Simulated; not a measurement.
Relaxed sheet of MgO (a trial structure of the honeycomb type), cell area A = 9.398 Å²:

```xyz
2
Lattice="3.2942 0.0000 0.0000 -1.6471 2.8529 0.0000 0.0000 0.0000 28.0000" Properties=species:S:1:pos:R:3 pbc="T T F"
Mg    0.0000    1.9019   14.0000
O     1.6471    0.9510   14.0000
```

Level of theory: DFT PBE+D3(BJ), scalar-relativistic, plane waves, PAW. Settings: cutoff 420 eV, Γ-centred mesh 12×12×1 on the computed 2-atom cell, Gaussian smearing of 0.02 eV; no spin polarisation. No periodic images along c.

Under strain along x with y held, atoms relaxed, stress positive in compression; ΔE is the free energy at this smearing, of which the stress is the derivative:

| strain (%) | σxx (N/m) | σyy (N/m) | ΔE (meV/cell) | thickness (Å) |
| --- | --- | --- | --- | --- |
| -2 | 1.640 | 1.045 | 9.54 | 0.000 |
| +2 | -1.528 | -0.903 | 9.05 | 0.000 |

(1) Which in-plane elastic constants follow from the stresses?

(2) Do the energies agree?

(3) The gap on the k mesh is 3.468 eV at −2 %, 3.394 eV unstrained and 3.314 eV at +2 %. What is its slope?

## Answers

(1) Central differences over Δε = 0.04 give C11 = 79.2 N/m from the stress along the strain and C12 = 48.7 N/m from the stress across it. The sheet is hexagonal, so C22 = C11: Poisson's ratio is C12/C11 = 0.61, Young's modulus (C11² − C12²)/C11 = 49 N/m and the shear modulus (C11 − C12)/2 = 15.3 N/m.

(2) The second difference [ΔE(−ε) + ΔE(+ε)]/(A·ε²) = (9.54 + 9.05) meV/(9.398 Å² × 0.0004) × 16.02 N/m per eV/Å² = 79.2 N/m should equal C11 = 79.2 N/m; they differ by 0.0 %, so the two routes agree. The stress in compression and in tension differ in size because of the third-order constants.

(3) On the stretched side -40 meV a percent, on the compressed side -37 meV a percent.

The sheet resists a change of area far more than a change of shape: C12 is more than half of C11, which leaves a shear modulus of only 15.3 N/m and a Poisson's ratio of 0.61. This fits largely ionic bonding. A honeycomb net with three neighbours per atom can shear by opening and closing its angles at nearly constant bond length, and Mg–O bonds lack the strong directional stiffness that opposes this in a covalent sheet such as graphene.

The gap narrows on stretching, probably because a larger Mg–O separation weakens the Madelung potential that holds the O 2p valence states below the cation-derived s-like conduction states. The slope is more trustworthy than the gap itself, which a semilocal functional should place well too low.

The constants satisfy the in-plane elastic stability conditions, but the zero thickness doesn't rule out buckling, since mirror symmetry cancels the out-of-plane forces on an exactly flat starting sheet.

Wall time of the runs with 2 atoms in the input, where recorded: PBE+D3(BJ) cell relaxation, 45 s; PBE+D3(BJ) relaxation (3 runs), 2.5 to 2.8 min each. They ran on one thread of Intel Xeon at 2.5 GHz (Skylake/Cascade Lake). Launch command: `dft run input.yaml --threads 1 --pin off --max-ram 2560MiB --backend cpu --events-out ev --progress --plain --runs-dir out`. The times give a sense of scale, and aren't a controlled comparison. The hosts were shared, and the program was a development build.
